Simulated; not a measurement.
Theory: DFT PBE, scalar-relativistic, plane waves, PAW. Settings: cutoff 420 eV, Γ-centred meshes spaced at most about 0.3 Å⁻¹, and about 0.25 Å⁻¹ or finer for metals (2π included), Gaussian smearing. No spin polarisation.

Each guess is relaxed in cell and atoms at zero pressure, on a coarse mesh first where it starts far from rest and then on a converged one. The steps can't lower the symmetry of the start, but it can rise. Energies are static (0 K, no zero-point motion).

Two unrelaxed guesses for W₄N:

A.

```
CELL_PARAMETERS angstrom
4.33243 0.00000 0.00000
0.00000 4.33243 0.00000
0.00000 0.00000 4.33243
ATOMIC_POSITIONS crystal
W 0.00000 0.00000 0.00000
W 0.50000 0.50000 0.00000
W 0.50000 0.00000 0.50000
W 0.00000 0.50000 0.50000
N 0.50000 0.50000 0.50000
```

B.

```
CELL_PARAMETERS angstrom
4.49263 0.00000 0.00000
0.00000 4.49263 0.00000
0.00000 0.00000 4.67682
ATOMIC_POSITIONS crystal
W 0.00000 0.00000 0.00000
W 0.00000 0.50000 0.83554
W 0.50000 0.00000 0.16446
W 0.50000 0.50000 0.00000
N 0.50000 0.50000 0.50000
```

Question: Do they relax into the same structure? If not, which is lower?

Answer: No. B ends lower, by 18 meV/atom. A: Pm-3m at 16.3 Å³/atom → Pm-3m at 14.1 Å³/atom; B: P-4m2 at 18.9 Å³/atom → P-4m2 at 14.3 Å³/atom. Counting W atoms around N (those within 1.25 times the shortest such distance or 1.15 times the sum of covalent radii), the end of A and the end of B both have N 6. End of A. Conventional cell: a = 4.134 Å. W on a site of symmetry 4/mmm is surrounded by 2 N at 2.07 Å and 12 W at 2.92 Å; around W on a site of symmetry m-3m lie 12 W at 2.92 Å; around N lie 6 W at 2.07 Å. End of B. Conventional cell: a = 4.122 Å, c = 4.196 Å. W on a site of symmetry -4m2 is surrounded by 8 W at 2.80–2.91 Å and 4 W at 3.09 Å; W on a site of symmetry 2mm is surrounded by 2 N at 2.07 Å and 12 W at 2.80–3.09 Å; N has 6 W at 2.07–2.10 Å; 1 more site not described.

Cells without such a test can be saddle points. Shaken at random and relaxed again, the end of B came back. Neither end is the lowest form computed: that has space group C2/m (No. 12) and lies 109 meV/atom below the better end. Even the lowest of the cells shown lies +0.12 eV/atom against the elements. For metals, differences of a few meV/atom aren't resolved. Spin–orbit coupling, which can matter for W, is left out. A magnetic state wasn't ruled out in cells without spin, among them P-4m2, Pm-3m. Some structure types and database cells were kept out of the candidates from the start, so a known form may be missing.
